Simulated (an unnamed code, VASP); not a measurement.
One calculation of TlCl, two programs

```
CELL_PARAMETERS angstrom
3.78854 0.00000 0.00000
0.00000 3.78854 0.00000
0.00000 0.00000 3.78854
ATOMIC_POSITIONS crystal
Tl 0.00000 0.00000 0.00000
Cl 0.50000 0.50000 0.50000
```

Change from the starting cell: hydrostatic strain -1.3%.

Alike in both runs: task single point; functional HSE06; k mesh 4 × 4 × 4; no spin polarisation.

|  | VASP | unnamed code |
| --- | --- | --- |
| version | VASP 6.6.1 | unnamed code |
| potentials or method | VASP PAW PBE potentials, release 64 (Tl_d, Cl) | plane waves, PAW |
| plane-wave cutoff (eV) | 520 | 420 |
| occupations | gaussian, width 0.01 eV | fixed |
| valence electrons in the cell | 20 | 20 |

```tsv
	VASP	unnamed code	unnamed code less VASP
gap on the k mesh at the Fermi level (eV)	2.73	2.72	-0.006
pressure (GPa)	2.1	2.1	+0.08
```

The unnamed code warned: «stress_exchange_threshold_loose».

Caveats: the PAW data sets were made with another functional, which shifts forces and pressure a little (VASP); spin-orbit coupling is left out, which as a rule narrows the gap of such compounds by several tenths of an eV. A k mesh can miss the band edges.

Cost of the runs:

- unnamed code: 11 s of wall time on 4 threads of an Arm Neoverse V1, started by `dft run input.yaml --threads 4 --pin off --max-ram 3686MiB --backend cpu --events-out ev --progress --plain --runs-dir out`.

Each time is that of a single run on a host shared with other jobs, which can slow it. A time includes anything else that the run computed. The unnamed code was a development build.
